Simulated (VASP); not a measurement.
# Zn (an interface model) in VASP: notebook

Runs on Zn (an interface model). Level: PBE. Tasks: relaxation of the atoms, single point.

All numbers are computed with VASP 6.6.1; they aren't measurements. Logs are shortened: lines on timing, memory, paths and dates and some standing lists are left out, and cuts for length are marked.

### Step 1. Starting point

The cell holds a interface, 8 atoms: a = 2.686 Å, b = 2.686 Å, c = 19.683 Å, α = 90.00°, β = 90.00°, γ = 120.00°.

The cell was built by a generator and needn't be a form met in nature.

### Step 2. Relaxation of the atoms, PBE

The input, INCAR:

```
SYSTEM = Zn
  ALGO = Fast
  EDIFF = 1E-6
  EDIFFG = -0.01
  ENCUT = 520
  GGA = PE
  IBRION = 2
  ISIF = 2
  ISMEAR = 1
  KPAR = 2
  LASPH = .True.
  LCHARG = .False.
  LREAL = .False.
  LWAVE = .False.
  NELM = 120
  NSW = 90
  PREC = Accurate
  SIGMA = 0.1
```

The input, KPOINTS:

```
k-points
0
Gamma
  20 20 4
  0 0 0
```

The input, POSCAR:

```
Zn
1.0
    2.6859310000      0.0000000000      0.0000000000
   -1.3429655000      2.3260845200      0.0000000000
    0.0000000000      0.0000000000     19.6831584900
Zn
8
Direct
    0.0000000000      0.0000000000      0.0000000000
    0.3333330000      0.6666670000      0.1250000000
    0.0000000000      0.0000000000      0.2500000000
    0.3333330000      0.6666670000      0.3750000000
    0.6666670000      0.3333330000      0.5000000000
    0.3333330000      0.6666670000      0.6250000000
    0.6666670000      0.3333330000      0.7500000000
    0.3333330000      0.6666670000      0.8750000000
```

Potentials or basis: VASP PAW PBE potentials, release 64 (Zn).

Run with:

```
$ cat potpaw_PBE.64/Zn/POTCAR > POTCAR
$ mpirun -np 2 vasp_std > vasp.out
```

OUTCAR:

```text
SYSTEM = Zn
   EDIFF = 1E-6
   EDIFFG = -0.01
   ENCUT = 520
   GGA = PE
   IBRION = 2
   ISIF = 2
   ISMEAR = 1
   LASPH = .True.
   LREAL = .False.
   NELM = 120
   NSW = 90
   PREC = Accurate

 ion  position               nearest neighbor table
   1  0.000  0.000  0.000-   2 2.91   8 2.91   2 2.91   8 2.91   2 2.91   8 2.91
   2  0.333  0.667  0.125-   1 2.91   3 2.91   1 2.91   3 2.91   1 2.91   3 2.91
   3  0.000  0.000  0.250-   2 2.91   4 2.91   2 2.91   4 2.91   2 2.91   4 2.91
   4  0.333  0.667  0.375-   3 2.91   5 2.91   5 2.91   3 2.91   3 2.91   5 2.91
   5  0.667  0.333  0.500-   4 2.91   6 2.91   4 2.91   6 2.91   4 2.91   6 2.91
   6  0.333  0.667  0.625-   5 2.91   7 2.91   5 2.91   7 2.91   5 2.91   7 2.91
   7  0.667  0.333  0.750-   6 2.91   8 2.91   6 2.91   8 2.91   6 2.91   8 2.91
   8  0.333  0.667  0.875-   1 2.91   7 2.91   7 2.91   1 2.91   1 2.91   7 2.91

  LATTYP: Found a hexagonal cell.
 ALAT       =     2.6859310000
 C/A-ratio  =     7.3282442810

  Lattice vectors:

 A1 = (   2.6859310000,   0.0000000000,   0.0000000000)
 A2 = (  -1.3429655000,   2.3260845200,   0.0000000000)
 A3 = (   0.0000000000,   0.0000000000,  19.6831584900)

Analysis of symmetry for initial positions (statically):
=====================================================================
 Subroutine PRICEL returns:
 Original cell was already a primitive cell.

 Routine SETGRP: Setting up the symmetry group for a
 hexagonal supercell.

 Subroutine GETGRP returns: Found 24 space group operations
 (whereof  6 operations were pure point group operations)
 out of a pool of 24 trial point group operations.

The static configuration has the point symmetry C_3v.
 The point group associated with its full space group is D_6h.

Analysis of symmetry for dynamics (positions and initial velocities):
=====================================================================
 Subroutine PRICEL returns:
 Original cell was already a primitive cell.

 Routine SETGRP: Setting up the symmetry group for a
 hexagonal supercell.

 Subroutine GETGRP returns: Found 24 space group operations
 (whereof  6 operations were pure point group operations)
 out of a pool of 24 trial point group operations.

The dynamic configuration has the point symmetry C_3v.
 The point group associated with its full space group is D_6h.

 Subroutine INISYM returns: Found 24 space group operations
 (whereof  6 operations are pure point group operations),
 and found     1 'primitive' translations

----------------------------------------------------------------------------------------

                                     Primitive cell

  volume of cell :     122.9745

  direct lattice vectors                    reciprocal lattice vectors
     2.685931000  0.000000000  0.000000000     0.372310383  0.214953496  0.000000000
    -1.342965500  2.326084520  0.000000000     0.000000000  0.429906992  0.000000000
     0.000000000  0.000000000 19.683158490     0.000000000  0.000000000  0.050804854

  length of vectors
     2.685931000  2.685931036 19.683158490     0.429906998  0.429906992  0.050804854

  position of ions in fractional coordinates (direct lattice)
     0.000000000  0.000000000  0.000000000
     0.333333000  0.666667000  0.125000000
     0.000000000  0.000000000  0.250000000
     0.333333000  0.666667000  0.375000000
     0.666667000  0.333333000  0.500000000
     0.333333000  0.666667000  0.625000000
     0.666667000  0.333333000  0.750000000
     0.333333000  0.666667000  0.875000000

  ion indices of the primitive-cell ions
   primitive index   ion index
                 1           1
                 2           2
                 3           3
                 4           4
                 5           5
                 6           6
                 7           7
                 8           8

----------------------------------------------------------------------------------------

 KPOINTS: k-points

Automatic generation of k-mesh.
 Grid dimensions read from file:
 generate k-points for:   20   20    4

 Generating k-lattice:

  Cartesian coordinates                     Fractional coordinates (reciprocal lattice)
     0.018615519  0.010747675  0.000000000     0.050000000  0.000000000  0.000000000
     0.000000000  0.021495350  0.000000000     0.000000000  0.050000000  0.000000000
     0.000000000  0.000000000  0.012701214     0.000000000  0.000000000  0.250000000

  Length of vectors
     0.021495350  0.021495350  0.012701214

  Shift w.r.t. Gamma in fractional coordinates (k-lattice)
     0.000000000  0.000000000  0.000000000

 Subroutine IBZKPT returns following result:
 ===========================================

 Found    132 irreducible k-points:

 Following reciprocal coordinates:
            Coordinates               Weight
  0.000000  0.000000  0.000000      1.000000
  0.050000 -0.000000  0.000000      6.000000
  0.100000 -0.000000  0.000000      6.000000
  0.150000  0.000000  0.000000      6.000000
  0.200000 -0.000000  0.000000      6.000000
  0.250000 -0.000000  0.000000      6.000000
[... 16 lines left out ...]
  0.200000  0.100000  0.000000     12.000000
  0.250000  0.100000  0.000000     12.000000
 [... further k-points ...]
   k-points           NKPTS =    132   k-points in BZ     NKDIM =    132   number of bands    NBANDS=     57
   number of dos      NEDOS =    301   number of ions     NIONS =      8
   total plane-waves  NPLWV =  60000
   dimension x,y,z NGX =    20 NGY =   20 NGZ =  150
   dimension x,y,z NGXF=    40 NGYF=   40 NGZF=  300
   ions per type =               8
   NGX,Y,Z   is equivalent  to a cutoff of  12.38, 12.38, 12.67 a.u.
   NGXF,Y,Z  is equivalent  to a cutoff of  24.76, 24.76, 25.34 a.u.
 SYSTEM =  Zn
   PREC   = accura    normal or accurate (medium, high low for compatibility)
   ISTART =      0    job   : 0-new  1-cont  2-samecut
   ICHARG =      2    charge: 1-file 2-atom 10-const
   ISPIN  =      1    spin polarized calculation?
   LNONCOLLINEAR =      F non collinear calculations
   LSORBIT =      F    spin-orbit coupling
   LASPH  =      T    aspherical Exc in radial PAW
   ENCUT  =  520.0 eV  38.22 Ry    6.18 a.u.   4.99  4.99 36.60*2*pi/ulx,y,z
   NELM   =    120;   NELMIN=  2; NELMDL= -5     # of ELM steps
   EDIFF  = 0.1E-05   stopping-criterion for ELM
   LREAL  =      F    real-space projection
   EDIFFG = -.1E-01   stopping-criterion for IOM
   NSW    =     90    number of steps for IOM
   IBRION =      2    ionic relax: 0-MD 1-quasi-New 2-CG
   NFREE  =      1    steps in history (QN), initial steepest desc. (CG)
   ISIF   =      2    stress and relaxation
   ISYM   =      2    0-nonsym 1-usesym 2-fastsym
   POTIM  = 0.5000    time-step for ionic-motion
   TEBEG  =    0.0;   TEEND  =   0.0 temperature during run
   PSTRESS=    0.0 pullay stress
   NELECT =      96.0000    total number of electrons
   NUPDOWN=      -1.0000    fix difference up-down
   EMIN   =  10.00;   EMAX   =-10.00  energy-range for DOS
   EFERMI =   0.00;   METHOD = LEGACY
   ISMEAR =     1;   SIGMA  =   0.10  broadening in eV -4-tet -1-fermi 0-gaus
   EFERMI_NEDOS =   21; number of points for ismear=-14 and -15
   IALGO  =     68    algorithm
   IMIX   =      4    mixing-type and parameters
     AMIX     =   0.40;   BMIX     =  1.00
     AMIX_MAG =   1.60;   BMIX_MAG =  1.00
  volume/ion in A,a.u.               =      15.37       103.73
  Fermi-wavevector in a.u.,A,eV,Ry     =   1.507394  2.848562 30.915668  2.272238
  Thomas-Fermi vector in A             =   2.617986
   LORBIT       =      0    0 simple, 1 ext, 2 COOP (PROOUT), +10 PAW based schemes
   GGA     = PE    functional components
   LHFCALC =     F    Hartree Fock is set to
   AEXX    =    0.0000 exact exchange contribution
   IVDW    =     0    specifies the selected vdW correction
   LEPSILON=     F    determine dielectric tensor
   LRPA    =     F    only Hartree local field effects (RPA)
 conjugate gradient relaxation of ions
 non-spin polarized calculation
 RMM-DIIS sequential band-by-band and
 Methfessel and Paxton  Order N= 1 SIGMA  =   0.10
  energy-cutoff  :      520.00
  volume of cell :      122.97
 maximum number of plane-waves:      3369
 NGX is ok and might be reduce to    20
   NGX =  9   NGY =  9   NGZ = 73

--------------------------------------- Ionic step        1  -------------------------------------------

 number of electron      95.9999978 magnetization

 Free energy of the ion-electron system (eV)
  ---------------------------------------------------
  ext. energy  EPLUGINS =         0.00000000
  ---------------------------------------------------
  free energy    TOTEN  =        -8.79195220 eV

  energy without entropy =       -8.79073829  energy(sigma->0) =       -8.79154756

------------------------ aborting loop because EDIFF is reached ----------------------------------------

  FORCE on cell =-STRESS in cart. coord.  units (eV):
  Direction    XX          YY          ZZ          XY          YZ          ZX
  --------------------------------------------------------------------------------------
  -------------------------------------------------------------------------------------
  Total       -0.9179741     -0.9179741     -0.0315104      0.0000000     -0.0000000      0.0000000
  in kB      -11.9598535    -11.9598539     -0.4105338      0.0000000     -0.0000000      0.0000000
  external PRESSURE =      -8.1100804 kB  Pullay stress =       0.0000000 kB
[... 111 lines left out ...]
  energy  without entropy=       -8.7910703475  energy(sigma->0) =       -8.79188491

--------------------------------------- Ionic step        4  -------------------------------------------

 number of electron      95.9999984 magnetization

 Free energy of the ion-electron system (eV)
  ---------------------------------------------------
  ext. energy  EPLUGINS =         0.00000000
  ---------------------------------------------------
  free energy    TOTEN  =        -8.79257538 eV

  energy without entropy =       -8.79135681  energy(sigma->0) =       -8.79216919

 E-fermi :   3.0439     XC(G=0): -11.4994

 val. band max:        3.0429570581   @ k =   0.3000   0.3000   0.2500
 cond. band min:       3.0555412596   @ k =   0.2000   0.0500   0.5000
 fundamental gap:      0.0125842015
 Fermi energy:         3.0439208879

 k-point     1 :       0.0000    0.0000    0.0000
  band No.  band energies     occupation
      1      -7.2766      2.00000
      2      -6.9185      2.00000
      3      -6.8806      2.00000
      4      -5.9871      2.00000
      5      -5.9862      2.00000
      6      -5.5362      2.00000
[... 1429 lines left out ...]
     56       9.3191      0.00000
     57      10.3939      0.00000

 [... further k-points ...]

------------------------ aborting loop because EDIFF is reached ----------------------------------------

  FORCE on cell =-STRESS in cart. coord.  units (eV):
  Direction    XX          YY          ZZ          XY          YZ          ZX
  --------------------------------------------------------------------------------------
  -------------------------------------------------------------------------------------
  Total       -0.9576865     -0.9576866     -0.0603684      0.0000000     -0.0000000      0.0000000
  in kB      -12.4772488    -12.4772492     -0.7865122      0.0000000     -0.0000000      0.0000000
  external PRESSURE =      -8.5803367 kB  Pullay stress =       0.0000000 kB
[... 23 lines left out ...]
  FREE ENERGIE OF THE ION-ELECTRON SYSTEM (eV)
  ---------------------------------------------------
  free  energy   TOTEN  =        -8.7925753784 eV

  energy  without entropy=       -8.7913568127  energy(sigma->0) =       -8.79216919

 reached required accuracy - stopping structural energy minimisation
```

Wall time 18 min (2 MPI ranks of Intel Xeon Platinum 8375C at 2.90GHz (Ice Lake), shared host); peak memory 0.67 GiB.

What came out:

```yaml
Free_energy: -8.7926 eV
Energy_gained_by_relaxing: 0.1 meV/atom
Ionic_steps: 4
Pressure_after_relaxing: -0.9 GPa
Largest_force_after_relaxing: 0.005 eV/Å
Band_gap_on_the_k_mesh: none (metal or under the smearing width)
```

Forces on the atoms (eV/Å):
```
Zn   0.000  0.000  0.005
Zn   0.000  0.000  0.000
Zn   0.000  0.000 -0.005
Zn   0.000  0.000  0.000
Zn   0.000  0.000  0.005
Zn   0.000  0.000  0.000
Zn   0.000  0.000 -0.005
Zn   0.000  0.000  0.000
```

Stress tensor (GPa, compression positive):
```
-1.25  0.00  0.00
 0.00 -1.25  0.00
 0.00  0.00 -0.08
```

The path:
```csv
step,energy change (eV),largest force (eV/Å),pressure (GPa)
1,0.0000,0.0228,-0.81
2,-0.0001,0.0199,-0.83
3,-0.0003,0.0144,-0.84
4,-0.0006,0.0048,-0.86
```

Final structure:
```cif
data_structure
_symmetry_space_group_name_H-M 'P 1'
_symmetry_Int_Tables_number 1
_cell_length_a 2.6859
_cell_length_b 2.6859
_cell_length_c 19.6832
_cell_angle_alpha 90.000
_cell_angle_beta 90.000
_cell_angle_gamma 120.000
_cell_volume 122.97
loop_
_atom_site_label
_atom_site_type_symbol
_atom_site_fract_x
_atom_site_fract_y
_atom_site_fract_z
_atom_site_occupancy
Zn1 Zn 0.00000 0.00000 0.00056 1
Zn2 Zn 0.33333 0.66667 0.12500 1
Zn3 Zn 0.00000 0.00000 0.24944 1
Zn4 Zn 0.33333 0.66667 0.37500 1
Zn5 Zn 0.66667 0.33333 0.50056 1
Zn6 Zn 0.33333 0.66667 0.62500 1
Zn7 Zn 0.66667 0.33333 0.74944 1
Zn8 Zn 0.33333 0.66667 0.87500 1
```

Levels at points of the mesh, in eV from the Fermi level:
| k point | band 45 | band 46 | band 47 | band 48 | band 49 | band 50 | band 51 | band 52 |
| --- | --- | --- | --- | --- | --- | --- | --- | --- |
| (0.00, 0.00, 0.00) | -7.08 | -6.05 | -6.01 | -3.53 | -2.90 | 0.42 | 0.47 | 4.80 |
| (0.50, 0.00, 0.00) | -2.17 | -2.06 | -1.81 | -1.65 | -0.12 | -0.09 | 1.20 | 1.21 |
| (0.00, 0.00, 0.50) | -7.01 | -7.01 | -4.76 | -4.76 | -1.46 | -1.46 | 2.53 | 2.53 |
| (0.50, 0.00, 0.50) | -2.08 | -2.08 | -1.76 | -1.76 | 0.06 | 0.06 | 0.61 | 0.61 |

### Step 3. Single point, PBE

The input, INCAR:

```
SYSTEM = Zn
  ALGO = Fast
  EDIFF = 1E-6
  ENCUT = 520
  GGA = PE
  ISIF = 2
  ISMEAR = 1
  KPAR = 2
  LASPH = .True.
  LCHARG = .False.
  LREAL = .False.
  LWAVE = .False.
  NBANDS = 58
  NELM = 100
  PREC = Accurate
  SIGMA = 0.1
```

KPOINTS is that of step 2.

The input, POSCAR:

```
Zn                                      
1.0
    2.6859310000      0.0000000000      0.0000000000
   -1.3429655000      2.3260845200      0.0000000000
    0.0000000000      0.0000000000     19.6831584900
  Zn            
     8
Direct
     0.0000000000000000    1.0000000000000000    0.0005586707312588
     0.3333330000000032    0.6666669999999968    0.1250000000000000
     0.0000000000000000    1.0000000000000000    0.2494413292687412
     0.3333330000000032    0.6666669999999968    0.3750000000000000
     0.6666669999999968    0.3333330000000032    0.5005586707312588
     0.3333330000000032    0.6666669999999968    0.6250000000000000
     0.6666669999999968    0.3333330000000032    0.7494413292687412
     0.3333330000000032    0.6666669999999968    0.8750000000000000
```

Potentials or basis: VASP PAW PBE potentials, release 64 (Zn).

Run with:

```
$ cat potpaw_PBE.64/Zn/POTCAR > POTCAR
$ mpirun -np 2 vasp_std > vasp.out
```

It took 8.5 min on 2 MPI ranks of Intel Xeon Platinum 8375C at 2.90GHz (Ice Lake), shared host; peak memory 0.67 GiB.

Results (log left out):

```
Free energy            : -8.7926 eV
Pressure               : -0.8 GPa
Largest force          : 0.006 eV/Å
Band gap on the k mesh : none (metal or under the smearing width)
```

Forces in eV/Å, atoms in the order of the input:
```
Zn   0.000  0.000  0.006
Zn   0.000  0.000  0.000
Zn   0.000  0.000 -0.006
Zn   0.000  0.000  0.000
Zn   0.000  0.000  0.006
Zn   0.000  0.000  0.000
Zn   0.000  0.000 -0.006
Zn   0.000  0.000  0.000
```

Stress tensor (GPa, compression positive):
```
-1.21  0.00  0.00
 0.00 -1.21  0.00
 0.00  0.00 -0.04
```

Levels at points of the mesh, in eV from the Fermi level:
```
           k point  band 45  band 46  band 47  band 48  band 49  band 50  band 51  band 52
(0.00, 0.00, 0.00)    -7.08    -6.05    -6.01    -3.53    -2.90     0.42     0.47     4.80
(0.50, 0.00, 0.00)    -2.17    -2.06    -1.81    -1.65    -0.12    -0.09     1.20     1.21
(0.00, 0.00, 0.50)    -7.01    -7.01    -4.76    -4.76    -1.46    -1.46     2.53     2.53
(0.50, 0.00, 0.50)    -2.08    -2.08    -1.76    -1.76     0.06     0.06     0.61     0.61
```
